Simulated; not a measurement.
## 6 guesses for Si₂BN and where they end

Theory: DFT PBE, scalar-relativistic, plane waves, PAW. All cells share a 420 eV cutoff and Γ-centred k meshes spaced at most about 0.3 Å⁻¹ (about 0.25 or finer for metals, 2π included). No spin polarisation in the final relaxations.

Each guess was relaxed in cell and atoms at zero pressure, within the symmetry of its start. All energies are static (0 K, no zero-point motion). Coordination counts B or Si atoms around N (for each partner element, those within 1.25 times its shortest distance or 1.15 times the sum of covalent radii, where it is the nearest in units of that sum or under 1.3; the shortest distance is added where it exceeds 1.18 times the sum of covalent radii).

```tsv
guess	made from	start group	V start (Å³/atom)	end group	V end (Å³/atom)	coordination at the end	gap on mesh (eV)	E over the lowest end (meV/atom)
1	random cell	P4/mmm	14.3	P4/mmm	9.2	N 6	0	0
2	HfAl2Zn type	P4/mmm	12.0	P4/mmm	9.5	N 8 from 2.3 Å	0	952
3	Ca2TlCd type	P4/mmm	13.1	P4/mmm	9.4	N 8 from 2.2 Å	0	916
4	random cell	I4/mmm	14.9	I4/mmm	9.7	N 8 from 2.3 Å	0	1026
5	random cell	P-3m1	14.3	?	?	?	?	?
6	random cell	P4/mmm	13.3	P4/mmm	12.1	N 4	0	434
```

Guess 5 as it starts:

```cif
data_structure
_symmetry_space_group_name_H-M 'P-3m1'
_symmetry_Int_Tables_number 164
_cell_length_a 3.9960
_cell_length_b 3.9960
_cell_length_c 4.1425
_cell_angle_alpha 90.000
_cell_angle_beta 90.000
_cell_angle_gamma 120.000
_cell_volume 57.29
loop_
_atom_site_label
_atom_site_type_symbol
_atom_site_symmetry_multiplicity
_atom_site_Wyckoff_symbol
_atom_site_fract_x
_atom_site_fract_y
_atom_site_fract_z
_atom_site_occupancy
Si1 Si 2 d 0.33333 0.66667 0.00284 1
B1 B 1 b 0.00000 0.00000 0.50000 1
N1 N 1 a 0.00000 0.00000 0.00000 1
```

Task: Fill in the missing row: what does this guess relax into, and where does it rank?

Result: It ends in space group P6/mmm (No. 191), with a = 5.039 Å, c = 2.619 Å, 14.4 Å³/atom and no gap. It lies 256 meV/atom over the lowest end, above guess 1 and below guess 6. Counting B or Si atoms around N, this end has N 2 and the lowest (guess 1) has N 6.

```
CELL_PARAMETERS angstrom
5.03869 0.00000 0.00000
-2.51934 4.36363 0.00000
0.00000 0.00000 2.61857
ATOMIC_POSITIONS crystal
Si 0.33333 0.66667 0.00000
Si 0.66667 0.33333 0.00000
B 0.00000 0.00000 0.50000
N 0.00000 0.00000 0.00000
```

Formation energies are uncorrected and refer to the elements' standard structures at the same level (N₂ as a molecule).

Task: Is the lowest end bound against the elements?

Result: No: its formation energy is +0.26 eV/atom. A positive value: parting into the elements would lower its energy.

No dispersion correction is applied, so the spacing and binding between layers, chains or molecules are poorly described (P6/mmm, P4/mmm at 12.1 Å³/atom), and this can change margins and order among such cells. Cells relaxed within their symmetry can be saddle points. A lower structure may well exist outside this small set. Some structure types and database cells were kept out of the candidates from the start, so a known form may be missing.

Cost: 6 of the runs behind this (PBE cell relaxation; inputs of 4 atoms) took 80 s to 3.9 min of wall time each (median 2.6 min), on one thread of Intel Xeon at 2.5 GHz (Skylake/Cascade Lake). Launch command: `dft run input.yaml --threads 1 --pin off --max-ram 2560MiB --backend cpu --events-out ev --progress --plain --runs-dir out`. The hosts were shared, and the program was a development build.
